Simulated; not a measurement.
## Notes on CaHBr

```yaml
crystal:
  lattice:
    - [7.62087, -0.01768, 0.00324]
    - [-0.00884, 3.79893, -0.00228]
    - [0.00332, -0.00468, 7.78903]
  atoms:
    - { symbol: Ca, position: [0.99861, 0.45464, 0.11886] }
    - { symbol: Ca, position: [0.51583, 0.48054, 0.15102] }
    - { symbol: Ca, position: [0.23967, 0.96285, 0.84977] }
    - { symbol: Ca, position: [0.75999, 0.02348, 0.84921] }
    - { symbol: H, position: [0.00481, 0.00696, 0.00499] }
    - { symbol: H, position: [0.49410, 0.94087, 0.00100] }
    - { symbol: H, position: [0.23823, 0.49456, 0.98418] }
    - { symbol: H, position: [0.72149, 0.53360, 0.00933] }
    - { symbol: Br, position: [0.01434, 0.53443, 0.66814] }
    - { symbol: Br, position: [0.48391, 0.46346, 0.64859] }
    - { symbol: Br, position: [0.26621, 0.00872, 0.36118] }
    - { symbol: Br, position: [0.77879, 0.09402, 0.32143] }
```

The numbers come from plane-wave PAW DFT: r2SCAN, no spin polarisation, 500 eV, 3×5×3 Γ-centred k points, gaussian occupations (width 0.0241 eV). Nothing was relaxed.

Problem. Is it stable against the elements?

Solution. -1.36 eV an atom against the elements' usual phases (free molecules for gases, crystals otherwise, with no correction for O₂ or N₂), so it is bound against them; other compounds may still compete. Relaxing would lower it.

Problem. Describe some of the short contacts.

Solution. Ca–H at 1.92 Å: least valence density 0.37 e/Å³ and ELF 0.22 there. H–H at 2.33 Å: least valence density 0.12 e/Å³ and ELF 0.13 there, a closed-shell (ionic or weak) contact. Br–Ca at 2.67 Å: least valence density 0.27 e/Å³ and ELF 0.12 there, a closed-shell (ionic or weak) contact. Both are smooth PAW fields, read partly inside the augmentation spheres.

Problem. What does the stress say?

Solution. The pressure is 4.3 GPa (compression positive), so with the atoms held at these fractions the cell would first expand; the forces are large, so a full relaxation may end otherwise. The principal stresses 2.6, 4.5, 5.7 GPa differ, so its shape would change too.

Problem. Metal or insulator? Give the gap.

Solution. The gap on the k mesh is 3.84 eV; the mesh may miss the band edges, so the true gap of this level can be smaller.

Origin: a known structure type with other elements, at an estimated volume, so it need not be a known compound. Caveats: an odd or shifted mesh can miss the band edges, so this level's true gap may be smaller; atoms or cell far from equilibrium.

The run behind this (12 atoms in its input) took 40 s of wall time on one thread (processor not recorded). The program was a development build.
